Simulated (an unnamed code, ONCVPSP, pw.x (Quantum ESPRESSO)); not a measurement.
## Ru (Z = 44): does the ONCV potential hold in the solid?

- Element: ruthenium (Ru)
- Generator: ONCVPSP 4.0.1.1 (patched build)
- Type: optimised norm-conserving Vanderbilt (ONCV)
- Functional: PBEsol
- Relativity: scalar-relativistic
- Frozen core: [Ar] 3d10
- Valence charge: 16
- Reference configuration: 4s2 4p6 4d7 5s0.5 5p0.5
- Partial waves: 4s+5s: rc 1.65 bohr, ncon 3, nbas 8, qcut 8.9 1/bohr, 3 projectors, debl 1.8 Ha; 4p+5p: rc 2.86 bohr, ncon 3, nbas 8, qcut 6.1 1/bohr, 2 projectors; 4d: rc 2.15 bohr, ncon 4, nbas 9, qcut 8.9 1/bohr, 3 projectors, debl 1.6 Ha
- Local potential: polynomial inside 1.50 bohr (lpopt 5, dvloc0 0 Ha)
- Core correction: Teter function, fcfact 5.75, rcfact 1.55

Atomic tests: cutoffs needed: 25 Ha and 29 Ha (the cutoffs (Ha) at which the residual kinetic energy of the hardest occupied pseudo-wave falls to 1 and 0.1 mHa per electron); ghost test: no bound ghost flagged; GHOST(+) flagged for s at 415.8 eV; configuration tests: 1 of 4 tests not solved or not reliable.

Crystal test: sc Ru in pw.x 7.5, no spin, 13³ k-points, Fermi–Dirac smearing 0.01 Ry, cutoffs 70/280 Ry. The reference is all-electron LAPW (unnamed code) with the same functional, mesh and smearing; V0 and B0 come from Birch–Murnaghan fits to the pressures at five volumes. Errors are pseudo minus all-electron; Δ is the rms difference of the E(V) curves that follow from these fits, minima aligned, over ±6 % about the mean V0. Mesh and smearing are coarse, so the numbers serve the comparison and aren't converged zero-temperature values; the lattice is a test structure that the element need not adopt.

```tsv
V (Å³/atom)	P all-electron (GPa)	P pseudo (GPa)
14.509	14.56	15.31
14.891	6.94	7.58
15.273	0.32	0.88
15.655	-5.41	-4.94
16.037	-10.37	-9.96
```

All-electron: a0 = 2.482 Å (V0 = 15.29 Å³/atom), B0 = 244.4 GPa.

Pseudopotential: mean pressure error (GPa): +0.56; a0 (Å): 2.484; a0 error (%): +0.07; B0 error (%): +0.3; Δ (meV/atom): 1.8. The largest radius (2.86 bohr) exceeds half the bond length (2.34 bohr), so the spheres overlap, which is one possible source of error among others. Atomic configuration tests: 1 of 4 tests not solved or not reliable.

Task: At the middle volume, how do free energy and pressure move when the wave cutoff is lowered (ecutrho kept at four times it)?

Result:

```
cutoff (Ry)  shift of F (meV/atom)  shift of P (GPa)
         32                +3487.2           -141.47
         42                 +494.0            -30.94
         56                  +16.5             -1.76
```

The run at the middle volume (84 k-points, 8 iterations) took about 12 s on one core of a shared host (Neoverse-V2, 32 threads, 247 GiB, load 26).
